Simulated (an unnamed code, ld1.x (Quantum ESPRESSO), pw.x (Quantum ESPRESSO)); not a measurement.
**pw.x on fcc O: one setting changed**

Potential: PAW, ld1.x (Quantum ESPRESSO) 7.5, PBEsol; core [He], reference 2s1 2p5; waves: 2s (bound): rcut 0.94, rcutus 1.18 bohr; 2s channel at 0.2 Ry: rcut 0.94, rcutus 1.18 bohr; 2p (bound): rcut 1.68, rcutus 2.30 bohr; 2p channel at 0.2 Ry: rcut 1.68, rcutus 2.30 bohr; 3d channel at 0.1 Ry: rcut 2.24, rcutus 2.56 bohr; local part: all-electron potential smoothed inside 2.12 bohr (lloc = -2); core correction: none; augmentation: PSQ, inside the norm-conserving radii.

The reference run (k-mesh 18³, cutoffs 45/440 Ry, Fermi–Dirac 0.01 Ry, mixing_beta 0.4, conv_thr 1e-9, no spin) gives 2.10 GPa at 7.524 Å³/atom, where all-electron LAPW gives 0.20 GPa. This run, with its own iteration cap, changes tot_charge to -2, a wrong or extreme entry chosen on purpose.

```
&control
  calculation='scf', prefix='x', pseudo_dir='./', outdir='./tmp', tstress=.true., disk_io='none'
/
&system
  ibrav=0, nat=1, ntyp=1, ecutwfc=45, ecutrho=440, nbnd=10,
  occupations='smearing', smearing='fd', degauss=0.01, tot_charge=-2
/
&electrons
  conv_thr=1e-09, mixing_beta=0.4, electron_maxstep=70
/
ATOMIC_SPECIES
O 1.0 O.UPF
CELL_PARAMETERS angstrom
  0.00000000 1.55527168 1.55527168
  1.55527168 0.00000000 1.55527168
  1.55527168 1.55527168 0.00000000
ATOMIC_POSITIONS crystal
O 0.0000 0.0000 0.0000
K_POINTS automatic
18 18 18 0 0 0
```

```bash
pw.x < O.scf.in > O.scf.out
```

Task: How does the run end?

Result: It converges in 8 iterations; the free energy moves by +17.45 eV/atom and the pressure by +742.07 GPa. The cell is charged against a uniform background, so energy and pressure depend on the zero of the potential and are not those of the crystal.

```
Message from routine setup:
     using ibrav=0 with symmetry is DISCOURAGED, use correct ibrav instead
     lattice parameter (alat)  =       4.1564  a.u.
     unit-cell volume          =      50.7745 (a.u.)^3
     number of electrons       =         8.00
     number of Kohn-Sham states=           10
     kinetic-energy cutoff     =      45.0000  Ry
     charge density cutoff     =     440.0000  Ry
     scf convergence threshold =      1.0E-09
     Exchange-correlation= SLA  PW   PSX  PSC
     number of k points=   195  Fermi-Dirac smearing, width (Ry)=  0.0100
     iteration #  1     ecut=    45.00 Ry     beta= 0.40
     total energy              =     -39.52783736 Ry
     estimated scf accuracy    <       0.35934105 Ry
     iteration #  2     ecut=    45.00 Ry     beta= 0.40
     total energy              =     -39.54338604 Ry
     estimated scf accuracy    <       0.02379302 Ry
     iteration #  3     ecut=    45.00 Ry     beta= 0.40
     total energy              =     -39.55011655 Ry
     estimated scf accuracy    <       0.00037936 Ry
     iteration #  4     ecut=    45.00 Ry     beta= 0.40
     total energy              =     -39.55024750 Ry
     estimated scf accuracy    <       0.00003880 Ry
     iteration #  5     ecut=    45.00 Ry     beta= 0.40
     total energy              =     -39.55032519 Ry
     estimated scf accuracy    <       0.00001782 Ry
     iteration #  6     ecut=    45.00 Ry     beta= 0.40
     total energy              =     -39.55032736 Ry
     estimated scf accuracy    <       0.00000027 Ry
     iteration #  7     ecut=    45.00 Ry     beta= 0.40
     total energy              =     -39.55032739 Ry
     estimated scf accuracy    <       0.00000005 Ry
     iteration #  8     ecut=    45.00 Ry     beta= 0.40
     the Fermi energy is    15.4542 ev
!    total energy              =     -39.55032740 Ry
     estimated scf accuracy    <          1.7E-10 Ry
     smearing contrib. (-TS)   =      -0.00000000 Ry
     The total energy is F=E-TS. E is the sum of the following terms:
     one-electron contribution =       0.43260532 Ry
     hartree contribution      =       6.52548458 Ry
     xc contribution           =      -9.04483747 Ry
     ewald contribution        =     -28.07977668 Ry
     one-center paw contrib.   =      -9.38380314 Ry
     convergence has been achieved in   8 iterations
          total   stress  (Ry/bohr**3)                   (kbar)     P=     7441.69
     Message from routine punch:
     Nothing written, as per user request (disk_io='none')
```

The run took about 9.5 s on one core of a shared host (Neoverse-V1, 32 threads, 247 GiB, load 12).
